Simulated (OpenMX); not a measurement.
# TiC (P-6m2) in OpenMX: a series of runs, part 2 of 2

OpenMX 3.8.5.

### Step 5. Band structure, PBE

This run uses another cell than the first one, of 11.25 Å³/atom, 1.129 times its volume.

File TiC.dat:

```
System.CurrrentDirectory             ./
System.Name                          TiC
DATA.PATH                            ./DFT_DATA13
level.of.stdout                      1
level.of.fileout                     0
Species.Number                       2
<Definition.of.Atomic.Species
  Ti  Ti7.0-s3p2d2           Ti_PBE13
  C   C6.0-s2p2d1            C_PBE13
Definition.of.Atomic.Species>

Atoms.Number                         2
Atoms.SpeciesAndCoordinates.Unit     FRAC
<Atoms.SpeciesAndCoordinates
    1  Ti    0.0000000000    0.0000000000    0.5000000000   6.000  6.000
    2  C     0.3333300000    0.6666700000    0.0000000000   2.000  2.000
Atoms.SpeciesAndCoordinates>

Atoms.UnitVectors.Unit               Ang
<Atoms.UnitVectors
     3.1029318000    0.0000000000    0.0000000000
    -1.5514608000    2.6872104000    0.0000000000
     0.0000000000    0.0000000000    2.6979700000
Atoms.UnitVectors>

scf.XcType                           GGA-PBE
scf.SpinPolarization                 off
scf.ElectronicTemperature            580.226
scf.energycutoff                     400.0
scf.maxIter                          100
scf.EigenvalueSolver                 band
scf.Kgrid                            7 7 7
scf.Mixing.Type                      rmm-diisk
scf.Init.Mixing.Weight               0.05
scf.Min.Mixing.Weight                0.001
scf.Max.Mixing.Weight                0.3
scf.Mixing.History                   25
scf.Mixing.StartPulay                8
scf.criterion                        1.0e-8
scf.stress.tensor                    on
MD.Type                              nomd
Band.dispersion                      on
Band.Nkpath                          9
<Band.kpath
    9   0.000000  0.000000  0.000000    0.500000  0.000000  0.000000  G M
    5   0.500000  0.000000  0.000000    0.333333  0.333333  0.000000  M K
   11   0.333333  0.333333  0.000000    0.000000  0.000000  0.000000  K G
    9   0.000000  0.000000  0.000000    0.000000  0.000000  0.500000  G A
    9   0.000000  0.000000  0.500000    0.500000  0.000000  0.500000  A L
    5   0.500000  0.000000  0.500000    0.333333  0.333333  0.500000  L H
   11   0.333333  0.333333  0.500000    0.000000  0.000000  0.500000  H A
    9   0.500000  0.000000  0.500000    0.500000  0.000000  0.000000  L M
    9   0.333333  0.333333  0.000000    0.333333  0.333333  0.500000  K H
Band.kpath>
```

Potentials or basis: OpenMX 2013 PBE set, Ti7.0-s3p2d2, C6.0-s2p2d1, grid cutoff 400 Ry.

Started as:

```sh
openmx TiC.dat -nt 1 > TiC.std
```

TiC.out:

```text
Required cutoff energy (Ryd) for 3D-grids = 400.0000
      Used cutoff energy (Ryd) for 3D-grids = 391.9189, 391.9211, 388.8014
  Num. of grids of a-, b-, and c-axes = 32, 32, 32

  Num.Grid1.    32
  Num.Grid2.    32
  Num.Grid3.    32

  Cell_Volume =    151.812497652284 (Bohr^3)
  GridVol     =      0.004632949757 (Bohr^3)
  Cell vectors (bohr) of the grid cell (gtv)
    gtv_a =  0.183240339476,  0.000000000000,  0.000000000000
    gtv_b = -0.091619868563,  0.158690354052,  0.000000000000
    gtv_c =  0.000000000000,  0.000000000000,  0.159325750794
    |gtv_a| =  0.183240339476
    |gtv_b| =  0.183239812226
    |gtv_c| =  0.159325750794

***********************************************************

***********************************************************
                  SCF history at MD= 1
***********************************************************

   SCF=   1  NormRD=  1.000000000000  Uele= -15.885347420782
   SCF=   2  NormRD=  1.462087369101  Uele= -15.891748029912
   SCF=   3  NormRD=  1.420165922611  Uele= -15.895745852384
   SCF=   4  NormRD=  0.829095850951  Uele= -15.975765542994
   SCF=   5  NormRD=  0.536223305093  Uele= -16.145969317505
   SCF=   6  NormRD=  0.337438703331  Uele= -16.190931343805
   SCF=   7  NormRD=  0.228262383103  Uele= -16.232700831546
   SCF=   8  NormRD=  0.151628176023  Uele= -16.244462171749
   SCF=   9  NormRD=  0.087823043885  Uele= -16.276072557084
   SCF=  10  NormRD=  0.008786728254  Uele= -16.256661894530
   SCF=  11  NormRD=  0.000655854639  Uele= -16.256630020428
   SCF=  12  NormRD=  0.000066510549  Uele= -16.256605031694
   SCF=  13  NormRD=  0.000005895711  Uele= -16.256618217728
   SCF=  14  NormRD=  0.000000577267  Uele= -16.256617493183
   SCF=  15  NormRD=  0.000000210757  Uele= -16.256617553495
   SCF=  16  NormRD=  0.000000012739  Uele= -16.256617556796

***********************************************************
        Total energy (Hartree) at MD = 1
***********************************************************

  Uele.        -16.256617556796

  Ukin.         27.652047454720
  UH0.        -952.557803299258
  UH1.           0.031691651631
  Una.         -37.007519554480
  Unl.           5.524210265995
  Uxc0.         -5.238331957391
  Uxc1.         -5.238331957391
  Ucore.       901.677810664720
  Uhub.          0.000000000000
  Ucs.           0.000000000000
  Uzs.           0.000000000000
  Uzo.           0.000000000000
  Uef.           0.000000000000
  UvdW           0.000000000000
  Utot.        -65.156226731452

  Note:
[... 19 lines left out ...]
  (see also PRB 72, 045121(2005) for the energy contributions)

  Chemical potential (Hartree)      -0.224000584133

***********************************************************
           Eigenvalues (Hartree) of SCF KS-eq.
***********************************************************

   Chemical Potential (Hatree) =  -0.22400058413344
   Number of States            =  15.99999999999999
   Eigenvalues
              Up-spin           Down-spin

   kloop=0
   k1=  -0.42857 k2=  -0.42857 k3=  -0.42857

    1   -2.30745740648051  -2.30745740648051
    2   -1.44481756808171  -1.44481756808171
    3   -1.44195101726837  -1.44195101726837
    4   -1.43829819281540  -1.43829819281540
    5   -0.54528333813611  -0.54528333813611
    6   -0.37211766859238  -0.37211766859238
    7   -0.35006942866494  -0.35006942866494
    8   -0.27191397249210  -0.27191397249210
    9   -0.18438710160616  -0.18438710160616
   10   -0.09320431295316  -0.09320431295316
   11   -0.08452339199456  -0.08452339199456
   12   -0.04941075246517  -0.04941075246517
   13    0.02482398370345   0.02482398370345
   14    0.12321637537128   0.12321637537128
   15    0.33009910284055   0.33009910284055
   [... 17 higher levels ...]

   kloop=1
   k1=  -0.42857 k2=  -0.42857 k3=  -0.28571

    1   -2.30836885383979  -2.30836885383979
    2   -1.44641699739598  -1.44641699739598
    3   -1.43983180742524  -1.43983180742524
    4   -1.43377178250094  -1.43377178250094
    5   -0.55846713592067  -0.55846713592067
    6   -0.37368703000590  -0.37368703000590
    7   -0.30976081227943  -0.30976081227943
    8   -0.28539148776872  -0.28539148776872
    9   -0.19124879937142  -0.19124879937142
   10   -0.10773490769949  -0.10773490769949
   11   -0.10257665769808  -0.10257665769808
   12   -0.04520626589065  -0.04520626589065
   13   -0.01542637727299  -0.01542637727299
   14    0.18456816138439   0.18456816138439
   15    0.31655205945949   0.31655205945949
   [... 17 higher levels ...]

   [... 169 further k-points ...]

   kloop=171
   k1=   0.00000 k2=  -0.00000 k3=   0.00000

    1   -2.31250078249850  -2.31250078249850
    2   -1.43766569547995  -1.43766569547995
    3   -1.43759984821219  -1.43759984821219
    4   -1.41921837823316  -1.41921837823316
    5   -0.66138264864348  -0.66138264864348
    6   -0.28876556869077  -0.28876556869077
    7   -0.28824645426295  -0.28824645426295
    8   -0.26269311584071  -0.26269311584071
    9   -0.13743097652789  -0.13743097652789
   10   -0.11290676722070  -0.11290676722070
   11   -0.11278784871040  -0.11278784871040
   12   -0.02494629673927  -0.02494629673927
   13   -0.02460224744654  -0.02460224744654
   14    0.07726799038675   0.07726799038675
   15    0.44446002099800   0.44446002099800
   [... 17 higher levels ...]

***********************************************************
                   Mulliken populations
***********************************************************

  Total spin moment (muB)   0.000000000

                    Up spin      Down spin     Sum           Diff
      1   Ti      5.948123886  5.948123886  11.896247773   0.000000000
      2    C      2.051876114  2.051876114   4.103752227   0.000000000

 Sum of MulP: up   =     8.00000 down          =     8.00000
              total=    16.00000 ideal(neutral)=    16.00000

  Decomposed Mulliken populations

    1   Ti          Up spin      Down spin     Sum           Diff
            multiple
  s           0    0.987863868  0.987863868   1.975727735   0.000000000
   sum over m      0.987863868  0.987863868   1.975727735   0.000000000
  s           1    0.266501228  0.266501228   0.533002456   0.000000000
   sum over m      0.266501228  0.266501228   0.533002456   0.000000000
  s           2    0.015506292  0.015506292   0.031012584   0.000000000
   sum over m      0.015506292  0.015506292   0.031012584   0.000000000
   sum over m+mul  1.269871388  1.269871388   2.539742776   0.000000000
  px          0    0.978955534  0.978955534   1.957911068   0.000000000
  py          0    0.979000487  0.979000487   1.958000974   0.000000000
  pz          0    0.975045943  0.975045943   1.950091886   0.000000000
   sum over m      2.933001964  2.933001964   5.866003927   0.000000000
  px          1    0.122633592  0.122633592   0.245267185   0.000000000
  py          1    0.122515391  0.122515391   0.245030782   0.000000000
  pz          1    0.129210199  0.129210199   0.258420398   0.000000000
   sum over m      0.374359183  0.374359183   0.748718365   0.000000000
   sum over m+mul  3.307361146  3.307361146   6.614722293   0.000000000
  d3z^2-r^2   0    0.279465092  0.279465092   0.558930184   0.000000000
  dx^2-y^2    0    0.221677640  0.221677640   0.443355279   0.000000000
  dxy         0    0.222456106  0.222456106   0.444912213   0.000000000
  dxz         0    0.319946135  0.319946135   0.639892271   0.000000000
  dyz         0    0.319929003  0.319929003   0.639858007   0.000000000
   sum over m      1.363473977  1.363473977   2.726947954   0.000000000
  d3z^2-r^2   1   -0.004926611 -0.004926611  -0.009853222   0.000000000
  dx^2-y^2    1   -0.000204809 -0.000204809  -0.000409619   0.000000000
  dxy         1   -0.000144831 -0.000144831  -0.000289663   0.000000000
  dxz         1    0.006342967  0.006342967   0.012685935   0.000000000
  dyz         1    0.006350659  0.006350659   0.012701319   0.000000000
   sum over m      0.007417375  0.007417375   0.014834750   0.000000000
   sum over m+mul  1.370891352  1.370891352   2.741782704   0.000000000

    2    C          Up spin      Down spin     Sum           Diff
            multiple
  s           0    0.598091005  0.598091005   1.196182009   0.000000000
   sum over m      0.598091005  0.598091005   1.196182009   0.000000000
  s           1    0.000520619  0.000520619   0.001041238   0.000000000
   sum over m      0.000520619  0.000520619   0.001041238   0.000000000
   sum over m+mul  0.598611624  0.598611624   1.197223247   0.000000000
  px          0    0.506786834  0.506786834   1.013573667   0.000000000
  py          0    0.506860237  0.506860237   1.013720474   0.000000000
  pz          0    0.455871686  0.455871686   0.911743372   0.000000000
   sum over m      1.469518756  1.469518756   2.939037513   0.000000000
  px          1   -0.008924509 -0.008924509  -0.017849018   0.000000000
  py          1   -0.008953632 -0.008953632  -0.017907264   0.000000000
  pz          1   -0.010899245 -0.010899245  -0.021798490   0.000000000
   sum over m     -0.028777386 -0.028777386  -0.057554772   0.000000000
   sum over m+mul  1.440741370  1.440741370   2.881482741   0.000000000
  d3z^2-r^2   0    0.005997605  0.005997605   0.011995211   0.000000000
  dx^2-y^2    0    0.002158854  0.002158854   0.004317708   0.000000000
  dxy         0    0.002161009  0.002161009   0.004322018   0.000000000
  dxz         0    0.001104787  0.001104787   0.002209575   0.000000000
  dyz         0    0.001100864  0.001100864   0.002201729   0.000000000
   sum over m      0.012523120  0.012523120   0.025046240   0.000000000
   sum over m+mul  0.012523120  0.012523120   0.025046240   0.000000000

***********************************************************
       xyz-coordinates (Ang) and forces (Hartree/Bohr)
***********************************************************

<coordinates.forces
  2
    1    Ti     0.00000   0.00000   1.34899  -0.000211725623 -0.000135204762  0.000000001931
    2     C    -0.00001   1.79148   0.00000   0.000210024892  0.000136190054 -0.000000001930
coordinates.forces>

***********************************************************
       Fractional coordinates of the final structure
***********************************************************

     1     Ti     0.00000000000000   0.00000000000000   0.50000000000000
     2      C     0.33333000000000   0.66667000000000   0.00000000000000
```

It took 77 s on 1 thread of Arm Neoverse V1, shared host; peak memory 0.58 GiB.

What came out:

| Quantity | Value |
| --- | --- |
| Free energy | -1772.9972 eV |
| Pressure | -7.7 GPa |
| Largest force | 0.013 eV/Å |
| Band gap along the path | none (metal or under the smearing width) |
| Mulliken charges | Ti +0.10; C -0.10 e |

Forces in eV/Å, atoms in the order of the input:
```
Ti  -0.011 -0.007  0.000
C    0.011  0.007  0.000
```

Levels at the corners of the path, in eV from the Fermi level:
```csv
point,band 4,band 5,band 6,band 7,band 8,band 9,band 10,band 11,band 12,band 13
Γ,-32.52,-11.90,-1.76,-1.75,-1.05,2.36,3.02,3.03,5.42,5.43
M,-32.48,-9.73,-4.83,-0.87,-0.21,0.01,2.76,3.09,3.26,6.34
K,-32.47,-9.46,-3.62,-3.24,-0.17,1.58,1.84,2.25,3.11,6.87
Γ,-32.52,-11.90,-1.76,-1.75,-1.05,2.36,3.02,3.03,5.42,5.43
A,-32.93,-8.83,-5.55,-0.70,-0.70,0.93,0.95,4.51,4.56,4.57
L,-33.00,-8.75,-4.08,-2.55,-2.32,1.37,2.87,3.97,5.13,6.92
H,-33.13,-8.57,-4.38,-3.84,-0.53,0.98,3.75,4.31,4.77,7.13
A|L,-32.93,-8.83,-5.55,-0.70,-0.70,0.93,0.95,4.51,4.56,4.57
M|K,-32.48,-9.73,-4.83,-0.87,-0.21,0.01,2.76,3.09,3.26,6.34
H,-33.13,-8.57,-4.38,-3.84,-0.53,0.98,3.75,4.31,4.77,7.13
```

Caveat: Mulliken charges move with the basis; the basis of atomic orbitals isn't converged, which shifts pressures, moduli and gaps.

### Step 6. Band structure, PBE

This run uses another cell than the first one, of 11.69 Å³/atom, 1.174 times its volume.

TiC.dat: that of step 5 with these lines changed.

```diff
@@ -20,4 +20,4 @@
 <Atoms.UnitVectors
-     3.1029318000    0.0000000000    0.0000000000
-    -1.5514608000    2.6872104000    0.0000000000
+     3.1637736000    0.0000000000    0.0000000000
+    -1.5818816000    2.7399008000    0.0000000000
      0.0000000000    0.0000000000    2.6979700000
@@ -47,3 +47,3 @@
    11   0.333333  0.333333  0.000000    0.000000  0.000000  0.000000  K G
-    9   0.000000  0.000000  0.000000    0.000000  0.000000  0.500000  G A
+   10   0.000000  0.000000  0.000000    0.000000  0.000000  0.500000  G A
     9   0.000000  0.000000  0.500000    0.500000  0.000000  0.500000  A L
@@ -51,4 +51,4 @@
    11   0.333333  0.333333  0.500000    0.000000  0.000000  0.500000  H A
-    9   0.500000  0.000000  0.500000    0.500000  0.000000  0.000000  L M
-    9   0.333333  0.333333  0.000000    0.333333  0.333333  0.500000  K H
+   10   0.500000  0.000000  0.500000    0.500000  0.000000  0.000000  L M
+   10   0.333333  0.333333  0.000000    0.333333  0.333333  0.500000  K H
 Band.kpath>
```

Potentials or basis: OpenMX 2013 PBE set, Ti7.0-s3p2d2, C6.0-s2p2d1, grid cutoff 400 Ry.

Started as:

```sh
openmx TiC.dat -nt 1 > TiC.std
```

Run time: 75 s. Hardware: 1 thread of Arm Neoverse V1, shared host; peak memory 0.57 GiB.

It converged, with:

```
Free energy             : -1772.9299 eV
Pressure                : -13.9 GPa
Largest force           : 0.011 eV/Å
Band gap along the path : none (metal or under the smearing width)
Mulliken charges        : Ti +0.12; C -0.12 e
```

Forces in eV/Å, atoms in the order of the input:
```
Ti  -0.011  0.001  0.000
C    0.011 -0.001  0.000
```

Levels at the corners of the path, in eV from the Fermi level:
```
point  band 6  band 7  band 8  band 9  band 10  band 11
    Γ   -1.87   -1.86   -1.08    2.39     2.84     2.85
    M   -4.78   -0.92   -0.21   -0.08     2.61     2.82
    K   -3.64   -3.24   -0.06    1.37     1.50     2.18
    Γ   -1.87   -1.86   -1.08    2.39     2.84     2.85
    A   -5.46   -0.85   -0.84    0.83     0.86     4.28
    L   -4.07   -2.53   -2.37    1.30     2.61     3.71
    H   -4.27   -3.86   -0.61    0.93     3.51     3.88
  A|L   -5.46   -0.85   -0.84    0.83     0.86     4.28
  M|K   -4.78   -0.92   -0.21   -0.08     2.61     2.82
    H   -4.27   -3.86   -0.61    0.93     3.51     3.88
```

Caveat: Mulliken charges move with the basis; the basis of atomic orbitals isn't converged, which shifts pressures, moduli and gaps.

### Step 7. The runs side by side

```csv
cell,pressure (GPa),largest force (eV/Å)
"P-6m2, 9.96 Å³/atom",19.1,0.03
"P-6m2, 10.38 Å³/atom",8.4,0.02
"P-6m2, 10.81 Å³/atom",-0.5,0.02
"P-6m2, 11.25 Å³/atom",-7.7,0.01
"P-6m2, 11.69 Å³/atom",-13.9,0.01
```

Alike in all rows: task band structure; level PBE; potentials or basis OpenMX 2013 PBE set, Ti7.0-s3p2d2, C6.0-s2p2d1, grid cutoff 400 Ry; no spin polarisation; k mesh 7 × 7 × 7; smearing fermi-dirac 0.05 eV.

Caveats: the basis of atomic orbitals isn't converged, which shifts pressures, moduli and gaps.

Absolute energies hang on the potentials; compare differences alone.
